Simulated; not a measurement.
Property card of a AuCl sheet

The structure comes from a generated guess, relaxed at this level; another structure or a mixture of phases may lie lower.

The calculation used DFT PBE, scalar-relativistic, plane waves, PAW. Settings: cutoff 420 eV, Γ-centred mesh 6×6×1 on the computed 4-atom cell, Gaussian smearing of 0.02 eV; no spin polarisation.

The sheet is periodic along a and b; c holds vacuum.

```xyz
4
Lattice="4.4387 -0.0141 0.0000 -0.0141 4.4387 0.0000 0.0000 0.0000 30.9102" Properties=species:S:1:pos:R:3 pbc="T T F"
Au    0.0000    0.0000    9.0000
Au    2.2123    2.2123    9.0000
Cl    3.3255    1.0991   10.7257
Cl    1.0991    3.3255    7.2743
```

Formation energies are uncorrected and refer to the elements' standard structures at the same level (Cl₂ as a molecule).

```yaml
Layer_group: cmme (No. 48)
In-plane_cell: a = 4.439 Å, b = 4.439 Å, γ = 90.4°
Area_per_atom: 4.93 Å²
Thickness_between_the_outermost_nuclei: 3.45 Å
Energy_over_the_elements: −0.243 eV/atom
Band_gap_over_mesh_and_path: 2.35 eV
Löwdin_character_of_the_top_1_eV_of_the_valence_band: Au 5d 61 %, Cl 3p 25 %, Au 6s 12 %
Löwdin_character_of_the_lowest_1_eV_of_the_conduction_band: Au 6s 40 %, Cl 3p 29 %, Au 5d 12 %, unprojected 15 %
Bader_charges_e: Au1 0.31, Au2 0.31, Cl3 -0.31, Cl4 -0.31
```

Levels along Γ–Y–C0, in eV from a zero inside the gap, sorted by energy at each point. Points in fractions of the primitive reciprocal vectors: Γ (0.000 0.000 0.000), Y (-0.500 0.500 0.000), C0 (-0.497 0.503 0.000).
```tsv
point	k (1/Å, with 2π)	band 23	band 24	band 25	band 26	band 27	band 28	band 29
Γ	0.000	-2.99	-2.42	-2.26	-1.18	1.18	2.06	3.10
-	0.499	-3.18	-2.91	-2.76	-1.54	1.45	2.77	2.79
Y	0.998	-3.21	-2.33	-1.93	-1.30	1.97	2.00	2.20
-	1.001	-3.21	-2.33	-1.93	-1.30	1.97	2.00	2.20
C0	1.004	-3.21	-2.33	-1.93	-1.30	1.97	2.00	2.20
```

The last run used a 6×6×1 mesh for its 4-atom cell and Gaussian smearing of 0.02 eV. Spin–orbit coupling, which can matter for Au, is left out. Kohn–Sham gaps at this level usually fall short of measured ones.

Cost: one of the runs behind this, the PBE single point (4 atoms in its input), needed 2.7 min of wall time on one thread of Arm Neoverse N1, with a peak memory of 0.76 GiB. Launch command: `dft run input.yaml --threads 1 --pin off --max-ram 2048MiB --backend cpu --events-out ev --progress --plain --runs-dir out`. The host was shared with other jobs. The program was a development build.
